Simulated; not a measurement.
# 128-atom supercell of zincblende InP

Wanted: energy, pressure and frontier levels of the defect-free cell (PBEsol, HSE06 and r²SCAN).

All numbers are computed with an electronic-structure code (PAW, plane waves).

## Step 1: The starting cell

128 atoms (64 In, 64 P); a = 16.626 Å, b = 16.626 Å, c = 16.626 Å, α = 60.00°, β = 60.00°, γ = 60.00°.

Steps to follow: (2) PBEsol single point at the Γ point alone, on 1 × NVIDIA GB300 Max-Q with 8 threads of Arm Neoverse-V2; (3) HSE06 single point at the Γ point alone, on 1 × NVIDIA GB300 Max-Q with 8 threads of Arm Neoverse-V2; (4) r²SCAN single point at the Γ point alone, on 1 × NVIDIA GB300 Max-Q with 8 threads of Arm Neoverse-V2.

## Step 2: PBEsol single point

The input, in.yaml:

```yaml
crystal:
  lattice:
    - [0.000000, 11.756020, 11.756020]
    - [11.756020, 0.000000, 11.756020]
    - [11.756020, 11.756020, 0.000000]
  atoms:
    - { symbol: In, position: [0.000000, 0.000000, 0.000000] }
    - { symbol: In, position: [0.500000, 0.000000, 0.000000] }
    - { symbol: In, position: [0.000000, 0.500000, 0.000000] }
    - { symbol: In, position: [0.000000, 0.000000, 0.500000] }
    - { symbol: In, position: [0.250000, 0.250000, 0.250000] }
    - { symbol: In, position: [0.500000, 0.500000, 0.000000] }
    - { symbol: In, position: [0.500000, 0.000000, 0.500000] }
    - { symbol: In, position: [0.750000, 0.250000, 0.250000] }
    - { symbol: In, position: [0.000000, 0.500000, 0.500000] }
    - { symbol: In, position: [0.250000, 0.750000, 0.250000] }
    - { symbol: In, position: [0.250000, 0.250000, 0.750000] }
    - { symbol: In, position: [0.500000, 0.500000, 0.500000] }
    - { symbol: In, position: [0.750000, 0.750000, 0.250000] }
    - { symbol: In, position: [0.750000, 0.250000, 0.750000] }
    - { symbol: In, position: [0.250000, 0.750000, 0.750000] }
    - { symbol: In, position: [0.750000, 0.750000, 0.750000] }
    - { symbol: In, position: [0.000000, 0.000000, 0.250000] }
    - { symbol: In, position: [0.250000, 0.250000, 0.000000] }
    - { symbol: In, position: [0.500000, 0.000000, 0.250000] }
    - { symbol: In, position: [0.750000, 0.250000, 0.000000] }
    - { symbol: In, position: [0.000000, 0.500000, 0.250000] }
    - { symbol: In, position: [0.250000, 0.750000, 0.000000] }
    - { symbol: In, position: [0.000000, 0.000000, 0.750000] }
    - { symbol: In, position: [0.250000, 0.250000, 0.500000] }
    - { symbol: In, position: [0.500000, 0.500000, 0.250000] }
    - { symbol: In, position: [0.750000, 0.750000, 0.000000] }
    - { symbol: In, position: [0.500000, 0.000000, 0.750000] }
    - { symbol: In, position: [0.750000, 0.250000, 0.500000] }
    - { symbol: In, position: [0.000000, 0.500000, 0.750000] }
    - { symbol: In, position: [0.250000, 0.750000, 0.500000] }
    - { symbol: In, position: [0.500000, 0.500000, 0.750000] }
    - { symbol: In, position: [0.750000, 0.750000, 0.500000] }
    - { symbol: In, position: [0.000000, 0.250000, 0.000000] }
    - { symbol: In, position: [0.250000, 0.000000, 0.250000] }
    - { symbol: In, position: [0.500000, 0.250000, 0.000000] }
    - { symbol: In, position: [0.750000, 0.000000, 0.250000] }
    - { symbol: In, position: [0.000000, 0.750000, 0.000000] }
    - { symbol: In, position: [0.000000, 0.250000, 0.500000] }
    - { symbol: In, position: [0.250000, 0.500000, 0.250000] }
    - { symbol: In, position: [0.500000, 0.750000, 0.000000] }
    - { symbol: In, position: [0.250000, 0.000000, 0.750000] }
    - { symbol: In, position: [0.500000, 0.250000, 0.500000] }
    - { symbol: In, position: [0.750000, 0.500000, 0.250000] }
    - { symbol: In, position: [0.750000, 0.000000, 0.750000] }
    - { symbol: In, position: [0.000000, 0.750000, 0.500000] }
    - { symbol: In, position: [0.250000, 0.500000, 0.750000] }
    - { symbol: In, position: [0.500000, 0.750000, 0.500000] }
    - { symbol: In, position: [0.750000, 0.500000, 0.750000] }
    - { symbol: In, position: [0.250000, 0.000000, 0.000000] }
    - { symbol: In, position: [0.750000, 0.000000, 0.000000] }
    - { symbol: In, position: [0.000000, 0.250000, 0.250000] }
    - { symbol: In, position: [0.250000, 0.500000, 0.000000] }
    - { symbol: In, position: [0.250000, 0.000000, 0.500000] }
    - { symbol: In, position: [0.500000, 0.250000, 0.250000] }
    - { symbol: In, position: [0.750000, 0.500000, 0.000000] }
    - { symbol: In, position: [0.750000, 0.000000, 0.500000] }
    - { symbol: In, position: [0.000000, 0.750000, 0.250000] }
    - { symbol: In, position: [0.000000, 0.250000, 0.750000] }
    - { symbol: In, position: [0.250000, 0.500000, 0.500000] }
    - { symbol: In, position: [0.500000, 0.750000, 0.250000] }
    - { symbol: In, position: [0.500000, 0.250000, 0.750000] }
    - { symbol: In, position: [0.750000, 0.500000, 0.500000] }
    - { symbol: In, position: [0.000000, 0.750000, 0.750000] }
    - { symbol: In, position: [0.500000, 0.750000, 0.750000] }
    - { symbol: P, position: [0.062500, 0.062500, 0.062500] }
    - { symbol: P, position: [0.562500, 0.062500, 0.062500] }
    - { symbol: P, position: [0.062500, 0.562500, 0.062500] }
    - { symbol: P, position: [0.062500, 0.062500, 0.562500] }
    - { symbol: P, position: [0.312500, 0.312500, 0.312500] }
    - { symbol: P, position: [0.562500, 0.562500, 0.062500] }
    - { symbol: P, position: [0.562500, 0.062500, 0.562500] }
    - { symbol: P, position: [0.812500, 0.312500, 0.312500] }
    - { symbol: P, position: [0.062500, 0.562500, 0.562500] }
    - { symbol: P, position: [0.312500, 0.812500, 0.312500] }
    - { symbol: P, position: [0.312500, 0.312500, 0.812500] }
    - { symbol: P, position: [0.562500, 0.562500, 0.562500] }
    - { symbol: P, position: [0.812500, 0.812500, 0.312500] }
    - { symbol: P, position: [0.812500, 0.312500, 0.812500] }
    - { symbol: P, position: [0.312500, 0.812500, 0.812500] }
    - { symbol: P, position: [0.812500, 0.812500, 0.812500] }
    - { symbol: P, position: [0.062500, 0.062500, 0.312500] }
    - { symbol: P, position: [0.312500, 0.312500, 0.062500] }
    - { symbol: P, position: [0.562500, 0.062500, 0.312500] }
    - { symbol: P, position: [0.812500, 0.312500, 0.062500] }
    - { symbol: P, position: [0.062500, 0.562500, 0.312500] }
    - { symbol: P, position: [0.312500, 0.812500, 0.062500] }
    - { symbol: P, position: [0.062500, 0.062500, 0.812500] }
    - { symbol: P, position: [0.312500, 0.312500, 0.562500] }
    - { symbol: P, position: [0.562500, 0.562500, 0.312500] }
    - { symbol: P, position: [0.812500, 0.812500, 0.062500] }
    - { symbol: P, position: [0.562500, 0.062500, 0.812500] }
    - { symbol: P, position: [0.812500, 0.312500, 0.562500] }
    - { symbol: P, position: [0.062500, 0.562500, 0.812500] }
    - { symbol: P, position: [0.312500, 0.812500, 0.562500] }
    - { symbol: P, position: [0.562500, 0.562500, 0.812500] }
    - { symbol: P, position: [0.812500, 0.812500, 0.562500] }
    - { symbol: P, position: [0.062500, 0.312500, 0.062500] }
    - { symbol: P, position: [0.312500, 0.062500, 0.312500] }
    - { symbol: P, position: [0.562500, 0.312500, 0.062500] }
    - { symbol: P, position: [0.812500, 0.062500, 0.312500] }
    - { symbol: P, position: [0.062500, 0.812500, 0.062500] }
    - { symbol: P, position: [0.062500, 0.312500, 0.562500] }
    - { symbol: P, position: [0.312500, 0.562500, 0.312500] }
    - { symbol: P, position: [0.562500, 0.812500, 0.062500] }
    - { symbol: P, position: [0.312500, 0.062500, 0.812500] }
    - { symbol: P, position: [0.562500, 0.312500, 0.562500] }
    - { symbol: P, position: [0.812500, 0.562500, 0.312500] }
    - { symbol: P, position: [0.812500, 0.062500, 0.812500] }
    - { symbol: P, position: [0.062500, 0.812500, 0.562500] }
    - { symbol: P, position: [0.312500, 0.562500, 0.812500] }
    - { symbol: P, position: [0.562500, 0.812500, 0.562500] }
    - { symbol: P, position: [0.812500, 0.562500, 0.812500] }
    - { symbol: P, position: [0.312500, 0.062500, 0.062500] }
    - { symbol: P, position: [0.812500, 0.062500, 0.062500] }
    - { symbol: P, position: [0.062500, 0.312500, 0.312500] }
    - { symbol: P, position: [0.312500, 0.562500, 0.062500] }
    - { symbol: P, position: [0.312500, 0.062500, 0.562500] }
    - { symbol: P, position: [0.562500, 0.312500, 0.312500] }
    - { symbol: P, position: [0.812500, 0.562500, 0.062500] }
    - { symbol: P, position: [0.812500, 0.062500, 0.562500] }
    - { symbol: P, position: [0.062500, 0.812500, 0.312500] }
    - { symbol: P, position: [0.062500, 0.312500, 0.812500] }
    - { symbol: P, position: [0.312500, 0.562500, 0.562500] }
    - { symbol: P, position: [0.562500, 0.812500, 0.312500] }
    - { symbol: P, position: [0.562500, 0.312500, 0.812500] }
    - { symbol: P, position: [0.812500, 0.562500, 0.562500] }
    - { symbol: P, position: [0.062500, 0.812500, 0.812500] }
    - { symbol: P, position: [0.562500, 0.812500, 0.812500] }
kpoints:
  mp_grid: { grid: [1, 1, 1] }
hamiltonian:
  xc: pbesol
scf:
  occupations: { method: fermi_dirac, width: 0.01 }
output:
  forces: true
  eigenvalues: true
  stress: true
  populations: true
  eigenstates: { kpoints: [[0, 0, 0]], e_range: [-6.0, 6.0], localisation: true }
```

## Step 3: HSE06 single point

in.yaml, as its differences from that of step 2:

```diff
@@ -137,3 +137,3 @@
 hamiltonian:
-  xc: pbesol
+  xc: hse06
 scf:
@@ -143,3 +143,2 @@
   eigenvalues: true
-  stress: true
   populations: true
```

## Step 4: Single point with r²SCAN

in.yaml, as its differences from that of step 3:

```diff
@@ -137,3 +137,3 @@
 hamiltonian:
-  xc: hse06
+  xc: r2scan
 scf:
```

Q: Predict the outcome of this session. Wanted: for each run, top filled to lowest empty; energy; pressure.

The runs gave:

```
 level           time  top filled to lowest empty (eV)  energy (eV/atom)  pressure (GPa)
PBEsol     15 s (GPU)                             0.55        -3132.8748            0.20
 HSE06  4.1 min (GPU)                             1.48        -3179.2095               -
r²SCAN     22 s (GPU)                             1.10        -3185.8184               -
```

At the same k points, PBEsol gives a spacing 0.93 eV smaller and r²SCAN gives a spacing 0.38 eV smaller than the 1.48 eV of HSE06. Measured gap of In64P64: 1.4236 eV (direct; 1.6 K; a printed reference work, data compilation). PBEsol gives 0.55 eV (-61.1 %). Other levels miss it by +4 % (HSE06), -22 % (r²SCAN). The calculated gaps hold no lattice vibrations or excitons. The price of HSE06 is about 16 times the time of PBEsol here. With one k point the spacing samples only the states that fold onto it, so it can exceed the gap over the zone.

**Sources of the measured values.**

From a printed reference work, data compilation, for a bulk crystal of In64P64 at 1.6 K: band gap 1.4236 eV (direct).
